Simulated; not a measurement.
# Calculated with an electronic-structure code: CrAuS₂, relaxation

Run with:

```bash
dft run input.yaml --threads 2 --pin off --max-ram 4096MiB --backend cpu --events-out ev --progress --plain --runs-dir out
```

Input:

```yaml
crystal:
  lattice:
    - [5.195524, 3.015368, 0.046795]
    - [-1.776501, 3.092721, 0.017668]
    - [-1.724251, 1.102985, 7.272914]
  atoms:
    - { symbol: Au, position: [0.438821, 0.754283, 0.492601] }
    - { symbol: Au, position: [0.951532, 0.225645, 0.549383] }
    - { symbol: Cr, position: [0.183257, 0.474827, 0.016996] }
    - { symbol: Cr, position: [0.652567, 0.001544, 0.001421] }
    - { symbol: S, position: [0.466336, 0.589295, 0.812684] }
    - { symbol: S, position: [0.957082, 0.051617, 0.804191] }
    - { symbol: S, position: [0.351679, 0.911315, 0.157789] }
    - { symbol: S, position: [0.862664, 0.388426, 0.177791] }
kpoints:
  mp_grid: { grid: [3, 5, 3], shift: [0.0, 0.0, 0.0] }
magnetization:
  spin_polarized: true
scf:
  occupations: { method: gaussian, width: 0.0237 }
  lower_state_search: "off"
hamiltonian:
  pseudopotentials: { kind: paw }
  xc: r2scan
  hubbard:
    projectors: all-electron-ortho-atomic
    sites: [{ species: Cr, l: d, u_eff: 4.86 }]
basis:
  ecutwfc: 500
  fft_grid_basis: typed
relax:
  max_steps: 40
  cell: { p_target: 5.0 }
output:
  forces: true
  stress: true
  eigenvalues: true
  populations: true
  elf: true
  write_potential: true
  volumetric_format: npy
  dos:
    e_range: [-12, 8]
    de: 0.05
    projected: { site_lists: { Au: [Au], Cr: [Cr], S: [S] } }
  write_density: true
  bader: false
checkpoint:
  read: saved_state
```

Origin of the cell: a strained cell with displaced atoms, so it need not be a known compound.

The saved state is a converged single point of the same cell, with its larger moments on Cr3 up, Cr4 up.

Steps («new basis» is an SCF on plane waves selected anew at the same cell):

| step | ΔH (meV/atom) | max force component (eV/Å) | P (GPa) | volume (Å³) | SCF iterations | step was |
| --- | --- | --- | --- | --- | --- | --- |
| 1 | 0.0 | 13.633 | 10.18 | 155.79 | 10 | accepted |
| 2 | -355.8 | 2.447 | 3.37 | 154.12 | 10 | accepted |
| 3 | -415.5 | 0.336 | 6.53 | 149.10 | 10 | accepted |
| 4 | -417.5 | 0.011 | 5.07 | 151.42 | 7 | accepted |
| 5 | -417.5 | 0.001 | 5.00 | 151.51 | 7 | accepted |
| 6 | -417.4 | 0.001 | 5.00 | 151.51 | 8 | new basis |

The starting structure.

Space group P1 (No. 1); the run's cell has a = 6.007 Å, b = 3.567 Å, c = 7.555 Å, α = 75.82°, β = 96.70°, γ = 89.74°. Shortest distances: Au–S 1.87 Å, Cr–S 2.21 Å, S–S 3.23 Å, Cr–Cr 3.31 Å, Au–Au 3.49 Å.

After:

Space group R-3m (No. 166); the run's cell has a = 6.075 Å, b = 3.510 Å, c = 7.388 Å, α = 76.25°, β = 97.84°, γ = 90.01°. Shortest distances: Au–S 2.27 Å, Cr–S 2.40 Å, S–S 3.27 Å, Au–Au 3.51 Å, Cr–Cr 3.51 Å.

```xyz
8
Lattice="5.2618 3.0373 0.0017 -1.7553 3.0396 0.0000 -1.7523 1.0154 7.1046" Properties=species:S:1:pos:R:3 pbc="T T T"
Au    0.0396    4.0270    3.5644
Au    3.5483    4.0260    3.5653
Cr    0.0392    2.0001    0.0117
Cr    3.5478    1.9990    0.0126
S     0.0418    4.0282    5.8342
S     3.5504    4.0270    5.8351
S     0.0376    4.0259    1.2946
S     3.5461    4.0248    1.2954
```

| Property | Result |
| --- | --- |
| Enthalpy lowered by | 417.4 meV/atom |
| Volume change | -2.74 % |
| Final pressure | 5.00 GPa |
| Relaxation steps listed | 6 |
| Site moments at the end (small spheres, which read low) | Cr3 +3.1, Cr4 +3.1 μB |
| Total moment | 6.00 μB |

Caveats: no spin-orbit coupling, though heavy elements are present; the given cell is far from equilibrium, with atoms too close or a volume far off; the magnetic state was chosen at the start cell and may not be the lowest after relaxing.

It ran for 510 s of wall time on 2 CPU thread(s) of a shared host, from a saved density.
